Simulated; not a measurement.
**What settings do to one calculation: Ca started on a Ga site next to an O vacancy in spinel ZnGa2O4, 13 atoms, charge +2**

unnamed code (PAW, plane waves), atoms fixed. The base input:

```yaml
crystal:
  lattice:
    - [0.000000, 4.170008, 4.170008]
    - [4.170008, 0.000000, 4.170008]
    - [4.170008, 4.170008, 0.000000]
  atoms:
    - { symbol: Zn, position: [0.136285, 0.133977, 0.098821], spin: 0.111 }
    - { symbol: Zn, position: [0.893233, 0.848949, 0.892599] }
    - { symbol: Ca, position: [0.497102, 0.455383, 0.528338], spin: 0.111 }
    - { symbol: Ga, position: [0.526019, 0.497271, 0.992319] }
    - { symbol: Ga, position: [0.472866, 0.981310, 0.511253], spin: 0.111 }
    - { symbol: Ga, position: [0.024974, 0.506956, 0.475735], spin: 0.111 }
    - { symbol: O, position: [0.222134, 0.314054, 0.268530] }
    - { symbol: O, position: [0.248900, 0.705314, 0.287490], spin: 0.111 }
    - { symbol: O, position: [0.683010, 0.276433, 0.286286], spin: 0.111 }
    - { symbol: O, position: [0.755023, 0.750277, 0.266690], spin: 0.111 }
    - { symbol: O, position: [0.715255, 0.738992, 0.751120] }
    - { symbol: O, position: [0.699167, 0.265169, 0.765738], spin: 0.111 }
    - { symbol: O, position: [0.289899, 0.745143, 0.721277], spin: 0.111 }
kpoints:
  mp_grid: { grid: [2, 2, 2], shift: [0.5, 0.5, 0.5] }
hamiltonian:
  xc: pbesol
total_charge: 2
magnetization:
  spin_polarized: true
scf:
  occupations: { method: fermi_dirac, width: 0.01 }
output:
  forces: true
  eigenvalues: true
  populations: true
  charged_corrections: { epsilon: 10.4 }
```

Command:

```sh
dft run in.yaml --threads 8 --pin off --max-ram 13300MiB --runs-dir r --events-out ev --progress --plain
```

It converged in 22 iterations and 3.2 s of wall time on a shared host; largest force component 9.64 eV/Å. The cutoff was the default, 420 eV. The base isn't a converged reference: it has few k points, and its atoms are unrelaxed, some of them close together. Each run below changes the keys shown and caps the iterations.

```csv
run,changed,ending,iterations,free energy less the base (meV per atom),rms change of forces (eV/Å),change of pressure (GPa),"wall time (s, shared host)"
1,"mixing beta 1.0, max_iter 100",converged,22,0.0,0.000,–,3 CPU
2,"n_extra_bands 60, max_iter 60",converged,22,0.0,0.000,–,3.5 CPU
3,"dr2_threshold 0.001, occupations methfessel_paxton, max_iter 80, total_charge 3",converged,14,other zero,0.351,–,2.3 CPU
4,"mixing beta 0.1, ecutwfc 400 eV, max_iter 100",converged,27,5.2,0.004,–,2.7 CPU
5,"mixing algorithm broyden, dr2_threshold 0.01, max_iter 90",converged,13,0.0,0.003,–,3.5 CPU
6,"occupations gaussian, max_iter 50",converged,22,0.0,0.005,–,2.3 CPU
7,"mixing algorithm msr1, max_iter 60",converged,22,0.0,0.000,–,2.6 CPU
8,"xc_grid 2 (2 is the default), mixing beta 0.2, ecutwfc 180 eV, max_iter 80",converged,21,11123.7,1.969,–,1.2 CPU
```

«Other zero»: another functional, charge or dispersion term moves the zero of energy, so the difference says nothing of accuracy.

Task: Which changes leave the result alone, and which of the same physical model moves the forces most?

Result: The forces move by under 0.002 eV/Å in runs 1, 2, 7. Run 8 (xc_grid 2 (2 is the default), mixing beta 0.2, ecutwfc 180 eV, max_iter 80) moves them most among the runs with the same functional, charge and dispersion term, by 1.969 eV/Å.

Hardware used for the timed runs behind this: 8 threads of Intel Xeon 6975P-C. The machines were shared with other jobs. The program was a development build.
